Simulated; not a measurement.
Input and command of a plane-wave DFT calculation:

```yaml
crystal:
  lattice:
    - [4.7858319038, 0.0, 0.0]
    - [-2.3929159519, 4.144652007, 0.0]
    - [0.0, 0.0, 8.3609665084]
  atoms:
    - { symbol: Hf, position: [0.0, 0.0, 0.25] }
    - { symbol: Hf, position: [0.0, 0.0, 0.75] }
    - { symbol: Hf, position: [0.3333333333, 0.6666666667, 0.5833] }
    - { symbol: Hf, position: [0.6666666667, 0.3333333333, 0.0833] }
    - { symbol: Hf, position: [0.3333333333, 0.6666666667, 0.9167] }
    - { symbol: Hf, position: [0.6666666667, 0.3333333333, 0.4167] }
    - { symbol: Ru, position: [0.3333333333, 0.6666666667, 0.25] }
    - { symbol: Ru, position: [0.6666666667, 0.3333333333, 0.75] }
basis:
  ecutwfc: 420
kpoints:
  mp_grid: { grid: [6, 6, 2] }
hamiltonian:
  xc: pbe
scf:
  occupations: { method: gaussian, width: 0.1 }
  lower_state_search: "off"
output:
  forces: true
  stress: true
  eigenvalues: true
```

```bash
dft run input.yaml --threads 1 --pin off --max-ram 2560MiB --backend cpu --events-out ev --progress --plain --runs-dir out
```

Processor: Arm Neoverse V2, 1 thread, on a host shared with other jobs.

**Question.** How long does it run, and how much memory does it take?

**Answer.** About 18 s on 1 thread of Arm Neoverse V2 (shared host), peak memory 0.54 GiB. It solves 113 bands at 14 k points (the mesh reduced by the symmetry that the task leaves, which can be less than the crystal's) with about 3189 plane waves, in 9 SCF iterations.
